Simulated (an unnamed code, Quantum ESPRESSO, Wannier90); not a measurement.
# armchair graphene ribbon, 8 dimer lines: Wannier functions and conductance, part 4 of 6

How many channels does the wire offer, and does a small Wannier basis get them right? The wire: armchair graphene ribbon, 8 dimer lines.

Quantum ESPRESSO 7.5 and Wannier90 3.1.0; plane-wave DFT, PBE, GBRV ultrasoft pseudopotentials; cross-check by the unnamed code with PAW datasets.

So far. Step 2 (Self-consistent run): The run needed 17 iterations to bring the estimated error under 1e-07 Ry; the largest force on any atom, held or free, is 2.25 eV/Å.

### 6. Localisation, bands and conductance

Level of this step: maximally localised Wannier functions and ballistic conductance; plane-wave DFT, PBE, GBRV ultrasoft pseudopotentials (Wannier90).

After disentangling and localising, transport_mode = bulk builds principal layers from hoppings within dist_cutoff and counts open channels.

wan.win reads:

```
num_wann = 16
num_bands = 56
num_iter = 200
num_print_cycles = 20
conv_tol = 1e-8
conv_window = 5
guiding_centres = true
dis_num_iter = 1500
dis_conv_tol = 1e-8
dis_win_min = -10.6886
dis_win_max = 10.3114
dis_froz_max = -0.8886
dis_froz_min = -3.6886
search_shells = 120
fermi_energy = -1.6886

transport = true
transport_mode = bulk
one_dim_axis = z
dist_cutoff = 16.94
dist_cutoff_mode = one_dim
tran_win_min = -4.0
tran_win_max = 2.0
tran_energy_step = 0.02

bands_plot = true
bands_num_points = 96
begin kpoint_path
G 0.0 0.0 0.0 Z 0.0 0.0 0.5
end kpoint_path

begin projections
C:py
end projections

begin unit_cell_cart
ang
  18.4962278939 0.0000000000 0.0000000000
  0.0000000000 9.0000000000 0.0000000000
  0.0000000000 0.0000000000 4.2600000000
end unit_cell_cart

begin atoms_frac
  C  -0.2327040020 0.0000000000 0.0000000000
  C  -0.0997302870 0.0000000000 0.0000000000
  C  0.0332434290 0.0000000000 0.0000000000
  C  0.1662171440 0.0000000000 0.0000000000
  H  0.2837396890 0.0000000000 0.0387323944
  H  -0.2837396890 0.0000000000 0.1279342723
  C  -0.1662171440 0.0000000000 0.1666666667
  C  -0.0332434290 0.0000000000 0.1666666667
  C  0.0997302870 0.0000000000 0.1666666667
  C  0.2327040020 0.0000000000 0.1666666667
  C  -0.1662171440 0.0000000000 0.5000000000
  C  -0.0332434290 0.0000000000 0.5000000000
  C  0.0997302870 0.0000000000 0.5000000000
  C  0.2327040020 0.0000000000 0.5000000000
  H  -0.2837396890 0.0000000000 0.5387323944
  H  0.2837396890 0.0000000000 0.6279342723
  C  -0.2327040020 0.0000000000 0.6666666667
  C  -0.0997302870 0.0000000000 0.6666666667
  C  0.0332434290 0.0000000000 0.6666666667
  C  0.1662171440 0.0000000000 0.6666666667
end atoms_frac

mp_grid = 1 1 8
begin kpoints
  0.0 0.0 0.0000000000
  0.0 0.0 0.1250000000
  0.0 0.0 0.2500000000
  0.0 0.0 0.3750000000
  0.0 0.0 0.5000000000
  0.0 0.0 0.6250000000
  0.0 0.0 0.7500000000
  0.0 0.0 0.8750000000
end kpoints
```

Run with:

```sh
OMP_NUM_THREADS=1 wannier90.x wan > wan.run.log
```

Output:

```text
[banner, memory and clock lines left out]
+---------------------------------------------------+
             |                                                   |
             |                   WANNIER90                       |
             |                                                   |
             +---------------------------------------------------+
             |                                                   |
             |        Welcome to the Maximally-Localized         |
             |        Generalized Wannier Functions code         |
             |                             |
             |                                                   |
             |                                                   |
             |  Wannier90 Developer Group:                       |
             |    Giovanni Pizzi    (EPFL)                       |
             |    Valerio Vitale    (Cambridge)                  |
             |    David Vanderbilt  (Rutgers University)         |
             |    Nicola Marzari    (EPFL)                       |
             |    Ivo Souza         (Universidad del Pais Vasco) |
             |    Arash A. Mostofi  (Imperial College London)    |
             |    Jonathan R. Yates (University of Oxford)       |
             |                                                   |
             |  For the full list of Wannier90 3.x authors,      |
             |  please check the code documentation and the      |
             |  README on the GitHub page of the code            |
             |                                                   |
             |                                                   |
             |                                                   |
             |  [ref] "Wannier90 as a community code:            |
             |        new features and applications",            |
             |        165902 (2020).                             |
             |            |
             |                                                   |
             |  in any publications arising from the use of      |
             |                                                   |
             |  [ref] "Maximally Localized Generalised Wannier   |
             |         Functions for Composite Energy Bands"     |
             |         N. Marzari and D. Vanderbilt              |
             |         Phys. Rev. B 56 12847 (1997)              |
             |                                                   |
             |  [ref] "Maximally Localized Wannier Functions     |
             |         for Entangled Energy Bands"               |
             |         I. Souza, N. Marzari and D. Vanderbilt    |
             |         Phys. Rev. B 65 035109 (2001)             |
             |                                                   |
             |                                                   |
             | Copyright (c) 1996-2020                           |
             |        The Wannier90 Developer Group and          |
             |        individual contributors                    |
             |                                                   |
             |      Release: 3.1.0        5th March    2020      |
             |                                                   |
             | This program is free software; you can            |
             | redistribute it and/or modify it under the terms  |
             | of the GNU General Public License as published by |
             | the Free Software Foundation; either version 2 of |
             | the License, or (at your option) any later version|
             |                                                   |
             | This program is distributed in the hope that it   |
             | will be useful, but WITHOUT ANY WARRANTY; without |
             | even the implied warranty of MERCHANTABILITY or   |
             | FITNESS FOR A PARTICULAR PURPOSE. See the GNU     |
             | General Public License for more details.          |
             |                                                   |
             | You should have received a copy of the GNU General|
             | Public License along with this program; if not,   |
             | write to the Free Software Foundation, Inc.,      |
             | 675 Mass Ave, Cambridge, MA 02139, USA.           |
             |                                                   |
             +---------------------------------------------------+
[date or host left out]
             +---------------------------------------------------+

 ******************************************************************************
 * -> Using CODATA 2006 constant values                                       *
 *    (                      *
 * -> Using Bohr value from CODATA                                            *
 ******************************************************************************

 Running in serial (with parallel executable)

                                    ------
                                    SYSTEM
                                    ------

                              Lattice Vectors (Ang)
                    a_1    18.496228   0.000000   0.000000
                    a_2     0.000000   9.000000   0.000000
                    a_3     0.000000   0.000000   4.260000

                   Unit Cell Volume:     709.14538  (Ang^3)

                        Reciprocal-Space Vectors (Ang^-1)
                    b_1     0.339701   0.000000   0.000000
                    b_2     0.000000   0.698132   0.000000
                    b_3     0.000000   0.000000   1.474926

 *----------------------------------------------------------------------------*
 |   Site       Fractional Coordinate          Cartesian Coordinate (Ang)     |
 +----------------------------------------------------------------------------+
 | C    1  -0.23270   0.00000   0.00000   |   -4.30415   0.00000   0.00000    |
 | C    2  -0.09973   0.00000   0.00000   |   -1.84463   0.00000   0.00000    |
 | C    3   0.03324   0.00000   0.00000   |    0.61488   0.00000   0.00000    |
 | C    4   0.16622   0.00000   0.00000   |    3.07439   0.00000   0.00000    |
 | C    5  -0.16622   0.00000   0.16667   |   -3.07439   0.00000   0.71000    |
 | C    6  -0.03324   0.00000   0.16667   |   -0.61488   0.00000   0.71000    |
 | C    7   0.09973   0.00000   0.16667   |    1.84463   0.00000   0.71000    |
 | C    8   0.23270   0.00000   0.16667   |    4.30415   0.00000   0.71000    |
 | C    9  -0.16622   0.00000   0.50000   |   -3.07439   0.00000   2.13000    |
[...]
20    -0.904E+00     6.2852815107       38.2468004179       8.27  <-- CONV
        O_D=      0.2495588 O_OD=      8.7903565 O_TOT=     38.2468004 <-- SPRD
 Delta: O_D= -0.5967406E-02 O_OD= -0.8975401E+00 O_TOT= -0.9035075E+00 <-- DLTA
 Cycle:     40
[...]
Sum of centres and spreads (  0.001051,  0.000011, 22.718461 )    32.47376522

     40    -0.313E-02     0.2361742493       32.4737652206       8.33  <-- CONV
        O_D=      0.1546282 O_OD=      3.1122520 O_TOT=     32.4737652 <-- SPRD
 Delta: O_D= -0.5087584E-04 O_OD= -0.3079437E-02 O_TOT= -0.3130313E-02 <-- DLTA
 Cycle:     60
[...]
Sum of centres and spreads (  0.000127, -0.000003, 22.719800 )    32.45366431

     60    -0.355E-03     0.0797095266       32.4536643089       8.40  <-- CONV
        O_D=      0.1559899 O_OD=      3.0907894 O_TOT=     32.4536643 <-- SPRD
 Delta: O_D=  0.2275309E-04 O_OD= -0.3777565E-03 O_TOT= -0.3550034E-03 <-- DLTA
 Cycle:     80
[...]
Sum of centres and spreads ( -0.000020, -0.000006, 22.719846 )    32.45060526

     80    -0.655E-04     0.0322464632       32.4506052605       8.47  <-- CONV
        O_D=      0.1562156 O_OD=      3.0875046 O_TOT=     32.4506053 <-- SPRD
 Delta: O_D=  0.9895741E-05 O_OD= -0.7543230E-04 O_TOT= -0.6553656E-04 <-- DLTA
 Cycle:    100
[...]
Sum of centres and spreads (  0.000031, -0.000004, 22.719863 )    32.45009231

    100    -0.107E-04     0.0142801861       32.4500923075       8.53  <-- CONV
        O_D=      0.1562442 O_OD=      3.0869631 O_TOT=     32.4500923 <-- SPRD
 Delta: O_D= -0.1341818E-05 O_OD= -0.9382450E-05 O_TOT= -0.1072427E-04 <-- DLTA

 Writing checkpoint file wan.chk... done

 Cycle:    120
[...]
Sum of centres and spreads (  0.000022, -0.000005, 22.719862 )    32.45000578

    120    -0.175E-05     0.0055812539       32.4500057788       8.61  <-- CONV
        O_D=      0.1562506 O_OD=      3.0868701 O_TOT=     32.4500058 <-- SPRD
 Delta: O_D=  0.2590191E-06 O_OD= -0.2010028E-05 O_TOT= -0.1751009E-05 <-- DLTA
 Cycle:    140
[...]
Sum of centres and spreads (  0.000014, -0.000005, 22.719861 )    32.44999100

    140    -0.310E-06     0.0022604151       32.4499910032       8.67  <-- CONV
        O_D=      0.1562520 O_OD=      3.0868540 O_TOT=     32.4499910 <-- SPRD
 Delta: O_D=  0.6955743E-07 O_OD= -0.3797653E-06 O_TOT= -0.3102079E-06 <-- DLTA
 Cycle:    160
[...]
Sum of centres and spreads (  0.000019, -0.000005, 22.719862 )    32.44998850

    160    -0.526E-07     0.0009996553       32.4499885014       8.74  <-- CONV
        O_D=      0.1562521 O_OD=      3.0868513 O_TOT=     32.4499885 <-- SPRD
 Delta: O_D= -0.1145721E-06 O_OD=  0.6196710E-07 O_TOT= -0.5260502E-07 <-- DLTA
 Cycle:    180
[...]
Sum of centres and spreads (  0.000018, -0.000005, 22.719862 )    32.44998808

    180    -0.867E-08     0.0003920088       32.4499880768       8.80  <-- CONV
        O_D=      0.1562521 O_OD=      3.0868509 O_TOT=     32.4499881 <-- SPRD
 Delta: O_D=  0.1340798E-07 O_OD= -0.2207505E-07 O_TOT= -0.8667065E-08 <-- DLTA

             <<<     Delta < 1.000E-08  over  5 iterations     >>>
             <<< Wannierisation convergence criteria satisfied >>>

 Final State
[...]
WF centre and spread    9  ( -2.861075, -0.000003,  2.253383 )     1.90111787
  WF centre and spread   10  ( -0.689122, -0.000002,  2.213427 )     1.88681061
  WF centre and spread   11  (  4.132515, -0.000000,  1.420047 )     3.14756810
  WF centre and spread   12  (  4.272917,  0.000002,  2.159897 )     1.51449019
  WF centre and spread   13  ( -4.272917,  0.000005,  2.810103 )     1.51448971
  WF centre and spread   14  ( -4.132494, -0.000001,  3.549812 )     3.14761236
  WF centre and spread   15  (  0.689120, -0.000001,  2.756573 )     1.88681088
  WF centre and spread   16  (  2.861075, -0.000001,  2.716617 )     1.90111618
  Sum of centres and spreads (  0.000019, -0.000005, 22.719861 )    32.44998806

         Spreads (Ang^2)       Omega I      =    29.206885090
        ================       Omega D      =     0.156252205
                               Omega OD     =     3.086850768
    Final Spread (Ang^2)       Omega Total  =    32.449988062

 Writing checkpoint file wan.chk... done

 *---------------------------------------------------------------------------*
 |                               PLOTTING                                    |
 *---------------------------------------------------------------------------*

 Translated centres
    translation centre in fractional coordinate:  0.000000  0.000000  0.333333
  WF centre     1  ( -4.272917,  0.000005,  0.029897 )
  WF centre     2  ( -1.841870,  0.000001, -0.709999 )
  WF centre     3  (  0.689121, -0.000001,  0.083427 )
  WF centre     4  (  2.861075, -0.000001,  0.123383 )
  WF centre     5  ( -2.861075, -0.000003,  0.586618 )
  WF centre     6  ( -0.689121, -0.000002,  0.626573 )
  WF centre     7  (  1.841870, -0.000004,  1.420001 )
  WF centre     8  (  4.272917,  0.000002,  0.680103 )
  WF centre     9  ( -2.861075, -0.000003,  2.253383 )
  WF centre    10  ( -0.689122, -0.000002,  2.213427 )
  WF centre    11  (  4.132515, -0.000000,  1.420047 )
  WF centre    12  (  4.272917,  0.000002,  2.159897 )
  WF centre    13  ( -4.272917,  0.000005,  2.810103 )
  WF centre    14  ( -4.132494, -0.000001,  3.549812 )
  WF centre    15  (  0.689120, -0.000001,  2.756573 )
  WF centre    16  (  2.861075, -0.000001,  2.716617 )

 Calculating interpolated band-structure

 *---------------------------------------------------------------------------*
 |                              TRANSPORT                                    |
 *---------------------------------------------------------------------------*

 Calculation of Quantum Conductance and DoS: bulk mode

 Maximum imaginary part of the real-space Hamiltonian:     0.131011

     Maximum real part of the real-space Hamiltonian at each lattice point
            Lattice point R           Max |H_ij(R)|
                  -5                     0.000000
                  -4                     0.011765
                  -3                     0.036285
                  -2                     0.117385
                  -1                     2.368158
                   0                     7.145267
                   1                     2.368158
                   2                     0.117385
                   3                     0.036285
                   4                     0.011765
                   5                     0.000000

 Number of unit cells inside the principal layer:     4
 Number of Wannier Functions inside the principal layer:    64

 Calculating quantum conductance and density of states... done

 All done: wannier90 exiting
[key lines of the parts left out:]
|  Fermi energy (eV)                         :            -1.689             |
```

Numbers from this step:

```
lead channels at the Fermi level, one spin                                        : 1.58e-5
total spread                                                                      : 32.45 Å²
gauge-invariant spread                                                            : 29.21 Å²
largest misfit to plane-wave levels between mesh points, inside the frozen window : 0.002413 eV
```

Per spin. Quantum conductance of the perfect wire, open channels against energy, zero at the Fermi level:

| energy (eV) | quantum conductance of the perfect wire, open channels |
| --- | --- |
| -4.000 | 3 |
| -3.800 | 3 |
| -3.600 | 4 |
| -3.400 | 4.00 |
| -3.200 | 4.00 |
| -3.000 | 4.00 |
| -2.800 | 4 |
| -2.600 | 4 |
| -2.400 | 4 |
| -2.200 | 4 |
| -2.000 | 3.00 |
| -1.800 | 2.90 |
| -1.600 | 2 |
| -1.400 | 2 |
| -1.200 | 2.00 |
| -1.020 | 1 |
| -0.800 | 1 |
| -0.600 | 1 |
| -0.400 | 1 |
| -0.200 | 1.000 |
| 0.000 | 1.6e-5 |
| 0.200 | 1.000 |
| 0.400 | 1 |
| 0.600 | 1 |
| 0.800 | 1 |
| 1.000 | 1 |
| 1.200 | 2.00 |
| 1.400 | 2 |
| 1.600 | 2 |
| 1.800 | 5.00 |
| 2.000 | 4 |

Wannier functions:

| no. | x (Å) | y (Å) | z (Å) | spread (Å²) |
| --- | --- | --- | --- | --- |
| 1 | -4.273 | 5.00e-6 | 0.0299 | 1.514 |
| 2 | -1.842 | 1.00e-6 | -0.71 | 2.473 |
| 3 | 0.6891 | -1.00e-6 | 0.08343 | 1.887 |
| 4 | 2.861 | -1.00e-6 | 0.1234 | 1.901 |
| 5 | -2.861 | -3.00e-6 | 0.5866 | 1.901 |
| 6 | -0.6891 | -2.00e-6 | 0.6266 | 1.887 |
| 7 | 1.842 | -4.00e-6 | 1.42 | 2.473 |
| 8 | 4.273 | 2.00e-6 | 0.6801 | 1.514 |
| 9 | -2.861 | -3.00e-6 | 2.253 | 1.901 |
| 10 | -0.6891 | -2.00e-6 | 2.213 | 1.887 |
| 11 | 4.133 | 0 | 1.42 | 3.148 |
| 12 | 4.273 | 2.00e-6 | 2.16 | 1.514 |
| 13 | -4.273 | 5.00e-6 | 2.81 | 1.514 |
| 14 | -4.132 | -1.00e-6 | 3.55 | 3.148 |
| 15 | 0.6891 | -1.00e-6 | 2.757 | 1.887 |
| 16 | 2.861 | -1.00e-6 | 2.717 | 1.901 |

The electronic bands at the labelled points (eV, zero at the Fermi level; v1 is the highest filled band, c1 the lowest empty one):

| point | v4 | v3 | v2 | v1 | c1 | c2 | c3 | c4 |
| --- | --- | --- | --- | --- | --- | --- | --- | --- |
| Γ | -2.01 | -1.80 | -1.16 | -0.06 | 0.17 | 1.16 | 1.67 | 1.93 |
| halfway | -3.31 | -2.86 | -1.93 | -1.92 | 1.67 | 1.88 | 3.05 | 3.25 |
| Z | -3.68 | -3.68 | -2.54 | -2.54 | 2.01 | 2.01 | 3.63 | 3.63 |

Bands and channels are those of the Wannier model: bands that were not projected, and all outside the frozen window, are missing or only approximate.

### 7. Neighbour list from wannier90 -pp, with dist_cutoff = 9.37

A sensitivity test on the input.

wan_w.win is the input of step 6 with these lines changed:

```diff
@@ -19,3 +19,3 @@
 one_dim_axis = z
-dist_cutoff = 16.94
+dist_cutoff = 9.37
 dist_cutoff_mode = one_dim
```

Run with:

```sh
OMP_NUM_THREADS=1 wannier90.x -pp wan_w > wan_w.pp.log
```

### 8. Overlaps and projections

The follow-up step for that run.

wan_w.p2w.in reads:

```
&inputpp
  prefix = 'nscf'
  outdir = './out'
  seedname = 'wan_w'
  write_mmn = .true.
  write_amn = .true.
  write_unk = .false.
/
```

Run with:

```sh
OMP_NUM_THREADS=1 mpirun -n 4 pw2wannier90.x -in wan_w.p2w.in > wan_w.p2w.out
```

[end of part 4 of 6]

[Logs are printed without paths, hosts, clocks, repeated set-up lines and the standing remarks that a program may print on its own settings, such as how far it seeks lower states.]

[Hosts, paths, dates, database ids (printed as entryN), source tags and the programs' standing remarks are cut or masked in the printed files.]

[Maps of the electrostatic potential energy from the unnamed code leave out the sawtooth potential of an applied field or a dipole correction, so their vacuum need not be flat; planar profiles and work functions include it.]
